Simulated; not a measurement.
Computed with DFT PBE, scalar-relativistic, plane waves, PAW. Settings: cutoff 420 eV, Γ-centred meshes spaced at most about 0.3 Å⁻¹, and about 0.25 Å⁻¹ or finer for metals (2π included), Gaussian smearing. No spin polarisation.

All energies are static (0 K, no zero-point motion).

Compare these two cells of Hf₄F₃, each relaxed at this level.

1.

```cif
data_structure
_symmetry_space_group_name_H-M 'P-43m'
_symmetry_Int_Tables_number 215
_cell_length_a 4.9924
_cell_length_b 4.9924
_cell_length_c 4.9924
_cell_angle_alpha 90.000
_cell_angle_beta 90.000
_cell_angle_gamma 90.000
_cell_volume 124.43
loop_
_atom_site_label
_atom_site_type_symbol
_atom_site_symmetry_multiplicity
_atom_site_Wyckoff_symbol
_atom_site_fract_x
_atom_site_fract_y
_atom_site_fract_z
_atom_site_occupancy
Hf1 Hf 4 e 0.29241 0.70759 0.29241 1
F1 F 3 d 0.00000 0.00000 0.50000 1
```

2.

```cif
data_structure
_symmetry_space_group_name_H-M 'P-3m1'
_symmetry_Int_Tables_number 164
_cell_length_a 3.1804
_cell_length_b 3.1804
_cell_length_c 14.0944
_cell_angle_alpha 90.000
_cell_angle_beta 90.000
_cell_angle_gamma 120.000
_cell_volume 123.46
loop_
_atom_site_label
_atom_site_type_symbol
_atom_site_symmetry_multiplicity
_atom_site_Wyckoff_symbol
_atom_site_fract_x
_atom_site_fract_y
_atom_site_fract_z
_atom_site_occupancy
Hf1 Hf 2 d 0.66667 0.33333 0.87113 1
Hf2 Hf 2 d 0.66667 0.33333 0.29832 1
F1 F 1 a 0.00000 0.00000 0.00000 1
F2 F 2 d 0.33333 0.66667 0.39728 1
```

Task: Which is lower in energy, and by how much?

Result: Cell 2 is lower, by 152 meV/atom. Cell 1 has space group P-43m (No. 215), 17.8 Å³/atom and no gap on its mesh; cell 2 has space group P-3m1 (No. 164), 17.6 Å³/atom and no gap. In cell 1, Hf has 3 F at 2.31 Å and 3 Hf at 2.93 Å; around F lie 4 Hf at 2.31 Å. In cell 2, Hf on its first site is surrounded by 3 F at 2.58 Å and 9 Hf at 3.01–3.18 Å; Hf on its second site is surrounded by 3 F at 2.31 Å and 9 Hf at 3.01–3.18 Å; F on a site of symmetry -3m is surrounded by 6 Hf at 2.58 Å and 6 F at 3.18 Å; 1 more site not described. Both come from invented guesses.

These runs have no spin–orbit coupling, which can matter for Hf. In P-43m, P-3m1 an odd number of electrons in the primitive cell allows no gap without spin; a larger cell or a magnetic state could open one. A magnetic state wasn't ruled out in cells without spin, among them P-43m, P-3m1. Cells relaxed within their symmetry can be saddle points.
